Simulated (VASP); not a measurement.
**AlAs in VASP: relaxing the cell**

Aim: the equilibrium cell of AlAs built on the zincblende prototype with PBE. The results are then set beside those of the unnamed code from the same starts.

The runs shown are made with VASP 6.6.1. PAW datasets, plane waves, zero pressure. The values are computed, spin-unpolarised, and not measurements.

**The experiment to reproduce.**

From a printed reference work, data compilation, for a bulk crystal of AlAs at 291 K: lattice constant a 5.66139 Å.

The results are compared with them further down.

### Step 1. The system as given

Space group F-43m (No. 216), cubic; a = 5.424 Å in the conventional setting, 19.95 Å³ an atom. Al has 4 As at 2.35 Å; As has 4 Al at 2.35 Å.

Structure file:

```
CELL_PARAMETERS angstrom
0.00000 2.71205 2.71205
2.71205 0.00000 2.71205
2.71205 2.71205 0.00000
ATOMIC_POSITIONS crystal
Al 0.00000 0.00000 0.00000
As 0.25000 0.25000 0.25000
```

### Step 2. Relaxing with PBE

Contents of INCAR:

```
ENCUT = 600.000000
SIGMA = 0.020000
EDIFF = 1.00e-07
EDIFFG = -5.00e-03
GGA = PE
PREC = Accurate
IBRION = 2
ISIF = 3
ISMEAR = -1
NBANDS = 11
NELM = 120
NSW = 40
LASPH = .TRUE.
LCHARG = .FALSE.
LWAVE = .FALSE.
LREAL = .FALSE.
```

Contents of KPOINTS:

```
KPOINTS created by Atomic Simulation Environment
0
Gamma
8 8 8
0 0 0
```

Contents of POSCAR:

```
Al As
 1.0000000000000000
     0.0000000000000000    2.7120451545000002    2.7120451545000002
     2.7120451545000002    0.0000000000000000    2.7120451545000002
     2.7120451545000002    2.7120451545000002    0.0000000000000000
 Al  As
   1   1
Cartesian
  0.0000000000000000  0.0000000000000000  0.0000000000000000
  1.3560225772500001  1.3560225772500001  1.3560225772500001
```

The run uses the recommended PBE PAW datasets (8 valence electrons a neutral cell).

Command:

```console
mpirun -np 1 vasp_std
```

The first run moved the cell so far that it was started again from its end, on a fresh basis. The second run's POSCAR:

```
Al As
 1.0000000000000000
    -0.0000000000000000    2.8666818310562743    2.8666818310562743
     2.8666818310562743    0.0000000000000000    2.8666818310562743
     2.8666818310562743    2.8666818310562743    0.0000000000000000
 Al  As
   1   1
Cartesian
  0.0000000000000000  0.0000000000000000  0.0000000000000000
  1.4333409155281371  1.4333409155281371  1.4333409155281371
```

The files below are the second run's.

Standard output, without the iteration lines:

```text
POSCAR found type information on POSCAR AlAs
 POSCAR found :  2 types and       2 ions
 LDA part: xc-table for (Slater+PW92), standard interpolation
 POSCAR, INCAR and KPOINTS ok, starting setup
 FFT: planning ... GRIDC
 FFT: planning ... GRID_SOFT
 FFT: planning ... GRID
 WAVECAR not read
 WARNING: random wavefunctions but no delay for mixing, default for NELMDL
 entering main loop
 curvature:   0.00 expect dE= 0.000E+00 dE for cont linesearch  0.000E+00
 search vector abs. value=  0.228E-05
 reached required accuracy - stopping structural energy minimisation
```

OSZICAR:

```text
N       E                     dE             d eps       ncg     rms          rms(c)
DAV:   1     0.145748758268E+02    0.14575E+02   -0.31236E+03   638   0.602E+02
DAV:   2    -0.862795610221E+01   -0.23203E+02   -0.22189E+02   810   0.898E+01
DAV:   3    -0.959397838023E+01   -0.96602E+00   -0.96405E+00   799   0.184E+01
DAV:   4    -0.960227102847E+01   -0.82926E-02   -0.82913E-02   773   0.201E+00
DAV:   5    -0.960244356879E+01   -0.17254E-03   -0.17254E-03   766   0.277E-01    0.311E+00
DAV:   6    -0.941729632004E+01    0.18515E+00   -0.34480E-01   695   0.209E+00    0.180E+00
DAV:   7    -0.938727558614E+01    0.30021E-01   -0.16093E-01   731   0.156E+00    0.672E-01
DAV:   8    -0.938789399164E+01   -0.61841E-03   -0.11177E-02   698   0.490E-01    0.111E-01
DAV:   9    -0.938799862390E+01   -0.10463E-03   -0.42481E-04   758   0.116E-01    0.633E-02
DAV:  10    -0.938814496581E+01   -0.14634E-03   -0.20124E-04   711   0.752E-02    0.769E-03
DAV:  11    -0.938814861109E+01   -0.36453E-05   -0.22355E-05   769   0.198E-02    0.552E-03
DAV:  12    -0.938814870881E+01   -0.97721E-07   -0.20863E-06   730   0.715E-03    0.188E-03
DAV:  13    -0.938814892133E+01   -0.21252E-06   -0.18887E-07   782   0.232E-03    0.138E-03
DAV:  14    -0.938814890267E+01    0.18664E-07   -0.27879E-08   410   0.750E-04
   1 F= -.93881489E+01 E0= -.93881489E+01  d E =-.938815E+01
```

OUTCAR, selected sections:

```text
k-points           NKPTS =     29   k-points in BZ     NKDIM =     29   number of bands    NBANDS=     11

   NELECT =       8.0000    total number of electrons

   dimension x,y,z NGX =    32 NGY =   32 NGZ =   32
   dimension x,y,z NGXF=    64 NGYF=   64 NGZF=   64

  energy-cutoff  :      600.00
  volume of cell :       47.12
      direct lattice vectors                 reciprocal lattice vectors
     0.000000000  2.866681831  2.866681831    -0.174417682  0.174417682  0.174417682
     2.866681831  0.000000000  2.866681831     0.174417682 -0.174417682  0.174417682
     2.866681831  2.866681831  0.000000000     0.174417682  0.174417682 -0.174417682

 k-points in reciprocal lattice and weights: KPOINTS created by Atomic Simulation Env
   0.00000000  0.00000000  0.00000000       0.002
   0.12500000  0.00000000  0.00000000       0.016
   0.25000000  0.00000000  0.00000000       0.016
   0.37500000  0.00000000  0.00000000       0.016
   0.50000000  0.00000000  0.00000000       0.008
   0.12500000  0.12500000  0.00000000       0.012
   0.25000000  0.12500000  0.00000000       0.047
   0.37500000  0.12500000  0.00000000       0.047
[... 21 more k-points ...]

 E-fermi :   4.0019

 k-point     1 :       0.0000    0.0000    0.0000
  band No.  band energies     occupation
      1      -8.0850      2.00000
      2       3.5704      2.00000
      3       3.5704      2.00000
      4       3.5704      2.00000
      5       5.3308      0.00000
      6       7.7924      0.00000
      7       7.7924      0.00000
      8       7.7924      0.00000
      9      12.2381      0.00000
     10      12.5069      0.00000
     11      12.5069      0.00000

 k-point     2 :       0.1250    0.0000    0.0000
  band No.  band energies     occupation
      1      -7.9395      2.00000
      2       2.1458      2.00000
      3       3.4153      2.00000
      4       3.4153      2.00000
      5       6.1347      0.00000
      6       8.0647      0.00000
      7       8.0647      0.00000
      8       8.1460      0.00000
      9      11.9265      0.00000
     10      11.9265      0.00000
     11      12.9578      0.00000

 k-point     3 :       0.2500    0.0000    0.0000
  band No.  band energies     occupation
      1      -7.5375      2.00000
      2       0.2509      2.00000
      3       3.1079      2.00000
      4       3.1079      2.00000
      5       6.0258      0.00000
      6       8.4098      0.00000
      7       8.4098      0.00000
      8       9.8008      0.00000
      9      11.8159      0.00000
     10      11.8159      0.00000
     11      12.8525      0.00000

 k-point     4 :       0.3750    0.0000    0.0000
  band No.  band energies     occupation
      1      -7.0225      2.00000
      2      -1.2325      2.00000
      3       2.8615      2.00000
      4       2.8615      2.00000
      5       5.6983      0.00000
      6       8.3255      0.00000
      7       8.3255      0.00000
      8      11.1529      0.00000
      9      13.0544      0.00000
     10      13.0544      0.00000
     11      13.0694      0.00000

 k-point     5 :       0.5000    0.0000    0.0000
  band No.  band energies     occupation
      1      -6.7510      2.00000
      2      -1.8356      2.00000
      3       2.7718      2.00000
      4       2.7718      2.00000
      5       5.5720      0.00000
      6       8.2212      0.00000
      7       8.2212      0.00000
      8      11.2468      0.00000
      9      14.4544      0.00000
     10      14.9541      0.00000
     11      14.9541      0.00000

 k-point     6 :       0.1250    0.1250    0.0000
  band No.  band energies     occupation
      1      -7.8907      2.00000
      2       2.1689      2.00000
      3       3.0938      2.00000
      4       3.0938      2.00000
      5       6.7692      0.00000
      6       7.1705      0.00000
      7       8.5690      0.00000
      8       8.5690      0.00000
      9      10.9211      0.00000
     10      12.7746      0.00000
     11      13.3091      0.00000

[... the tables of k-points 7 to 29 left out ...]

  Total       -0.0056122     -0.0056122     -0.0056122      0.0000000      0.0000000      0.0000000
  in kB       -0.1908442     -0.1908442     -0.1908442      0.0000000      0.0000000      0.0000000
  external PRESSURE =      -0.1908442 kB  Pullay stress =       0.0000000 kB

 POSITION                                       TOTAL-FORCE (eV/Angst)
 -----------------------------------------------------------------------------------
      0.00000      0.00000      0.00000        -0.000000      0.000000      0.000000
      1.43334      1.43334      1.43334         0.000000     -0.000000     -0.000000
 -----------------------------------------------------------------------------------
    total drift:                               -0.000000     -0.000000     -0.000000

  FREE ENERGIE OF THE ION-ELECTRON SYSTEM (eV)
  ---------------------------------------------------
  free  energy   TOTEN  =        -9.3881489027 eV

  energy  without entropy=       -9.3881489027  energy(sigma->0) =       -9.38814890
```

CONTCAR

```
Al As
   1.00000000000000
     0.0000000000000000    2.8666818310562743    2.8666818310562743
     2.8666818310562743    0.0000000000000000    2.8666818310562743
     2.8666818310562743    2.8666818310562743    0.0000000000000000
  Al              As
     1     1
Direct
     0.0000000000000000    0.0000000000000000    0.0000000000000000
     0.2500000000000000    0.2500000000000000    0.2500000000000000

  0.00000000E+00  0.00000000E+00  0.00000000E+00
  0.00000000E+00  0.00000000E+00  0.00000000E+00
```

Hardware: 1 MPI rank of Intel Xeon 6975P-C, shared host.

|  | before | after | change |
| --- | --- | --- | --- |
| a (Å) | 5.424 | 5.733 | +5.70 % |
| volume (Å³/atom) | 19.948 | 23.558 | +18.10 % |
| shortest distance (Å) | 2.349 | 2.483 | +5.70 % |
| space group | F-43m | F-43m | same |

### Step 3. The relaxed cells

```
level  a (Å)  volume (Å³/atom)  space group  unnamed: volume (Å³/atom)
  PBE  5.733            23.558        F-43m                    23.496
```

What this shows: The PBE run changed the volume by +18.1 % from its own start of 19.95 Å³/atom. A measured a is 5.66139 Å (291 K; a printed reference work, data compilation); the misses are PBE +1.3 %. The two programs differ by at most 0.26 % in volume. Each program uses its own PAW datasets and cutoff. VASP's cell holds 8 valence electrons and the unnamed code's 18.

The PBE relaxation behind this (2 atoms in its input) took 6.8 s of wall time on one MPI rank of Intel Xeon 6975P-C. The machine was shared with other jobs.
